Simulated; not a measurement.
**Which arrangement of a defect in spinel ZnGa2O4 is lowest?**

Calculated with an electronic-structure code (density functional theory, PAW, plane waves); no spin–orbit coupling unless a column names it. Supercell Zn8Ga14O32Cu2, charge 0, a = 8.340 Å, b = 8.340 Å, c = 8.340 Å, α = 90.00°, β = 90.00°, γ = 90.00°, the single k point (¼, ¼, ¼). All starts hold the same atoms, so total energies compare directly. Each was relaxed with PBEsol in a fixed cell; other functionals are single points on PBEsol atoms.

Starts (places in fractions of the cell):
- start 1: Cu started on a Ga site and Cu started on a Ga site, 5.11 Å apart at the start at (0.500, 0.500, 0.500; 0.750, 0.250, 0.000)
- start 2: Cu started on a Ga site and Cu started on a Ga site, 2.95 Å apart at the start at (0.500, 0.500, 0.500; 0.250, 0.250, 0.500)

Problem. Which start is likely to end lowest, and by about how much?

Solution. PBEsol: start 2, by 0.02 eV over the next; r²SCAN: start 2, by 0.02 eV over the next.

```
  start  PBEsol energy above the lowest (eV)  r²SCAN energy above the lowest (eV)  moment (μB, PBEsol)    nearest atoms at the end (Å)
start 1                                 0.02                                 0.02                  4.0  O 2.00, O 2.00, O 2.00, O 2.00
start 2                                 0.00                                 0.00                 4.0‡  O 1.99, O 1.99, O 2.00, O 2.00
```

The functionals agree on the lowest. The two lowest structures lie within 0.02 eV by r²SCAN, inside the errors of such a cell.

Nearest atoms count from the first placed atom, else from the first vacant site. Each end is a point of small forces, not tested as a minimum, and a lower structure may exist that no start reached.

‡ the moment rose above its start, and no run at lower spin was made to compare.

Wall-clock times with 56 atoms in the input: r2SCAN single point (2 runs), 4.1 to 6.4 s each; PBEsol relaxation (2 runs), 4.6 to 6.3 s each. They ran on one NVIDIA GB200 or GB300 GPU, with 8 threads of Arm Neoverse V2. Launch command of the longest: `dft run in.yaml --threads 8 --pin off --max-ram 118750MiB --runs-dir r --events-out ev --progress --plain --backend cuda --devices 0,`. The times give a sense of scale, and aren't a controlled comparison. The hosts were shared, so the times are rough. The program was a development build.
